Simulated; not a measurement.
This is a band-structure calculation with a PAW code on an ordered 6-atom cell of In3AsN2 on the zincblende lattice (P3m1); the level of theory is PBE. The geometry is the r2SCAN minimum.

The input:
```yaml
crystal:
  lattice:
    - [3.7419544511, 0.0, 0.0]
    - [-1.8709772255, 3.2406276145, 0.0]
    - [0.0, 0.0, 9.54038995]
  atoms:
    - { symbol: "N", position: [0.0, 0.0, 0.0209013064] }
    - { symbol: "N", position: [0.3333333333, 0.6666666667, 0.3139428996] }
    - { symbol: As, position: [0.6666666667, 0.3333333333, 0.6564046981] }
    - { symbol: In, position: [0.3333333333, 0.6666666667, 0.0858453288] }
    - { symbol: In, position: [0.6666666667, 0.3333333333, 0.3776379579] }
    - { symbol: In, position: [0.0, 0.0, 0.7952678092] }
kpoints:
  mp_grid: { grid: [12, 12, 4] }
  band_path:
    path:
      - [[0.0, 0.0, 0.0], [0.5, 6.293898729465e-17, -7.579479732944e-18], [0.3333333333333, 0.3333333333333, -9.381051265695e-18], [0.0, 0.0, 0.0], [-3.529567380503e-35, -2.535962981418e-35, 0.5], [0.5, 6.273180948625e-17, 0.5], [0.3333333333333, 0.3333333333333, 0.5], [-3.529567380503e-35, -2.535962981418e-35, 0.5]]
      - [[0.5, 6.273180948625e-17, 0.5], [0.5, 6.293898729465e-17, -7.579479732944e-18]]
      - [[0.3333333333333, 0.3333333333333, 0.5], [0.3333333333333, 0.3333333333333, -9.381051265695e-18]]
    npoints: 10
hamiltonian:
  xc: pbe
scf:
  occupations: { method: fermi_dirac, width: 0.02 }
  n_extra_bands: 5
output:
  forces: true
  stress: true
  eigenvalues: true
```

Command: `dft run input.yaml --threads 4 --pin off --max-ram 6451MiB --backend cpu --events-out ev --progress --plain --runs-dir out`. It took 14 s on 4 threads of Arm Neoverse V1, on a shared host, load about 0.4 per core; peak host memory 0.55 GiB.

The output, standing remarks left out:
```
Functional definition: PBE
Crystal: 6 atoms, lattice volume = 115.689 Å³
Basis set: ecut = 420 eV, 2263 PW (Γ)
Bands: 37, of which v1, the nominal top of the filled ones, is band 32 counted from 1 (31 counted from 0)
Symmetry: 6 space group operations
Space group: P3m1 (ITA 156)
k-points: 69 of 576 (time reversal used)
SCF iter   1: HF=-22416.520100 eV  Δρ=4.23e-3  dr2=6.01e-2
SCF iter   2: HF=-22416.523044 eV  Δρ=6.30e-3  dr2=6.70e-2
SCF iter   3: HF=-22416.510828 eV  Δρ=1.72e-3  dr2=4.15e-3
SCF iter   4: HF=-22416.509946 eV  Δρ=2.51e-4  dr2=1.82e-4
SCF iter   5: HF=-22416.509918 eV  Δρ=7.85e-5  dr2=9.10e-6
SCF iter   6: HF=-22416.509920 eV  Δρ=3.00e-5  dr2=9.34e-7
SCF iter   7: HF=-22416.509920 eV  Δρ=9.40e-6  dr2=9.20e-8
SCF 1 converged in 7 iterations: F = -22416.509920 eV  dr2 = 9.20e-8
Free energy (F): -22416.509920 eV
Internal energy: -22416.507808 eV  (E = F + TS)
E sigma→0 (E₀):  -22416.508864 eV
Entropy (-TS):   -0.002112 eV (-0.352 meV/atom)
Fermi energy:    9.954494 eV
--- Forces (eV/Å), atoms counted from 1 ---
  atom   1  N       0.00000      0.00000      0.02563
  atom   2  N       0.00000      0.00000      0.08332
  atom   3  As      0.00000      0.00000    -0.18827
  atom   4  In      0.00000      0.00000    -0.06711
  atom   5  In      0.00000      0.00000    -0.01681
  atom   6  In      0.00000      0.00000      0.16310
--- Stress (GPa, compression-positive) ---
        2.800818       0.000000       0.000000
        0.000000       2.800818       0.000000
        0.000000       0.000000       3.469074
  P = ⅓ Tr σ = 3.0236 GPa (30.236 kbar)
```

Levels along the path, in eV from the valence top (v1 is the last filled band, c1 the first empty one):

| point | distance (1/Å) | v1 | c1 |
| --- | --- | --- | --- |
| Γ | 0.00 | 0.00 | 0.12 |
| · | 0.48 | -0.80 | -0.11 |
| M | 0.97 | -1.48 | 0.33 |
| · | 1.25 | -2.45 | 0.82 |
| K | 1.53 | -2.82 | 1.57 |
| · | 2.09 | -1.55 | 0.34 |
| Γ | 2.65 | 0.00 | 0.12 |
| · | 2.81 | -0.15 | 0.12 |
| A | 2.98 | -0.44 | 0.11 |
| · | 3.46 | -0.78 | 0.34 |
| L | 3.95 | -1.43 | 0.27 |
| · | 4.23 | -2.71 | 1.06 |
| H | 4.51 | -3.25 | 1.95 |
| · | 5.07 | -1.74 | 0.68 |
| A | 5.63 | -0.44 | 0.11 |
| L | 5.63 | -1.43 | 0.27 |
| · | 5.76 | -1.44 | 0.43 |
| · | 5.92 | -1.47 | 0.34 |
| M | 5.96 | -1.48 | 0.33 |
| H | 5.96 | -3.25 | 1.95 |
| · | 6.05 | -3.15 | 1.87 |
| · | 6.22 | -2.86 | 1.61 |
| K | 6.28 | -2.82 | 1.57 |

With PBE the bands overlap by 0.56 eV (counted from 1, band 32 peaks at Γ and band 33 bottoms out at K–Γ (0.70 of the way from K)): no gap. With the atoms held, the mean pressure is +3.02 GPa (compression positive). The largest force is 0.19 eV/Å.

All values are calculated for a non-magnetic cell, which may be hypothetical.

No spin-orbit coupling is included; it can move band edges with weight on the heavy atoms by tenths of an eV.

Where bands overlap, v1 and c1 are numbered by the electron count and aren't everywhere filled or empty.

Overlapping bands make a metal at that level, for which these meshes are coarse; small forces, stresses and energy differences are uncertain.
